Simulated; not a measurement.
# In3AsN2 (ordering on zincblende): the band gap by level of theory

All numbers come from an electronic-structure code. Non-magnetic throughout. Whether this structure exists isn't addressed.

The cell is an ordered 6-atom cell of In3AsN2 on the zincblende lattice (P3m1); cell and atoms were relaxed with r2SCAN. The symmetry is P3m1 (No. 156, trigonal); a = 3.742 Å, c = 9.540 Å in the conventional setting, 19.28 Å³ an atom. Around N lie 4 In at 2.15–2.25 Å; around N lie 4 In at 2.18–2.24 Å; around As lie 4 In at 2.53–2.66 Å; around In lie 4 N at 2.18–2.25 Å; around In lie 3 N at 2.24 Å and 1 As at 2.66 Å; around In lie 1 N at 2.15 Å and 3 As at 2.53 Å.

```xyz
6
Lattice="3.7420 0.0000 0.0000 -1.8710 3.2406 0.0000 0.0000 0.0000 9.5404" Properties=species:S:1:pos:R:3 pbc="T T T"
N     0.0000    0.0000    0.1994
N     0.0000    2.1604    2.9951
As    1.8710    1.0802    6.2624
In    0.0000    2.1604    0.8190
In    1.8710    1.0802    3.6028
In    0.0000    0.0000    7.5872
```

On this one geometry the levels give:

| level | k mesh | gap (eV) | kind | edges | least direct gap (eV) |
| --- | --- | --- | --- | --- | --- |
| PBE | 12×12×4 | none (overlap 0.56) | – | – | – |
| PBE+SOC | 12×12×4 | none (overlap 0.52) | – | – | – |
| r2SCAN | 12×12×4 | none (overlap 0.64) | – | – | – |

All runs use a smearing of 0.02 eV.
Wave cutoffs: 420 eV, 500 eV (r2SCAN).
Points off the special ones are mesh points or PBE's searched band edges, reused at the other levels.

With r2SCAN the bands overlap by 0.64 eV (counted from 1, band 32 peaks at Γ and band 33 bottoms out at K–Γ (0.70 of the way from K)): no gap. PBE+SOC gives no gap: the lowest nominally empty band dips 0.52 eV below the top of the last filled one (its bottom at K–Γ (0.70 of the way from K), the top at Γ), so the cell is a metal or semimetal at this level.

No level opens a gap, but no hybrid is among them, and semilocal functionals can close a real gap.

Only the levels marked +SOC include spin-orbit coupling.

Time and hardware: 5 timed runs behind this (inputs of 6 atoms) took 14 to 93 s of wall time each (median 72 s), on 4 threads of Arm Neoverse V1. Among them: PBE band structure, 14 s; r2SCAN single point, 21 s; PBE relaxation, 73 s; r2SCAN relaxation, 93 s. Launch command: `dft run input.yaml --threads 4 --pin off --max-ram 6451MiB --backend cpu --events-out ev --progress --plain --runs-dir out`. Each time covers all that its run computed. The hosts were shared, so the times are rough. The program was a development build.
